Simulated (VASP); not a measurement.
Set up this calculation in VASP 6.6.1, as the native input.

```
Task                   : single point
Functional             : PBE
Potentials or basis    : VASP PAW PBE potentials, release 64 (Lu, N)
Cutoff                 : 520 eV
k mesh                 : 10 × 10 × 10
Occupations            : fermi-dirac, width 0.02 eV
Spin                   : no spin polarisation
Dipole correction      : no
Further INCAR settings : ALGO = Fast; EDIFF = 1e-06; NBANDS = 22
```

The structure of LuN lies in POSCAR:

```
LuN
1.0
    0.0217939389      2.3689064006      2.3689064006
    2.3689064006      0.0217939389      2.3689064006
    2.3907003395      2.3907003395      0.0000000000
Lu N
1 1
Direct
    0.0000000000      0.0000000000      0.0000000000
    0.5000000000      0.5000000000      0.5000000000
```

The cell was built by a generator and needn't be a form met in nature.

The cell isn't the ideal one: shear_xy strain +1.8%.

These files were run (other wordings do the same):

INCAR

```
SYSTEM = LuN
PREC = Accurate ; ENCUT = 520
EDIFF = 1E-6 ; ISMEAR = -1
SIGMA = 0.02 ; LREAL = .False.
LASPH = .True. ; NELM = 100
ALGO = Fast ; ISIF = 2
LWAVE = .False. ; LCHARG = .True.
GGA = PE ; LELF = .True.
LVHAR = .True. ; NBANDS = 22
```

KPOINTS

```
regular mesh
0
Gamma
  10 10 10
  0 0 0
```

Potentials or basis: VASP PAW PBE potentials, release 64 (Lu, N).

Launch:

```sh
$ cat potpaw_PBE.64/Lu/POTCAR potpaw_PBE.64/N/POTCAR > POTCAR
$ mpirun -np 1 vasp_std > vasp.out
```

Results of the run:

```
Pressure               : 3.4 GPa
Band gap on the k mesh : none (metal or under the smearing width)
```

Run time: 2.5 min on 1 thread of AMD EPYC 9R14 (Zen 4), with other jobs on the host, peak memory 0.22 GiB.
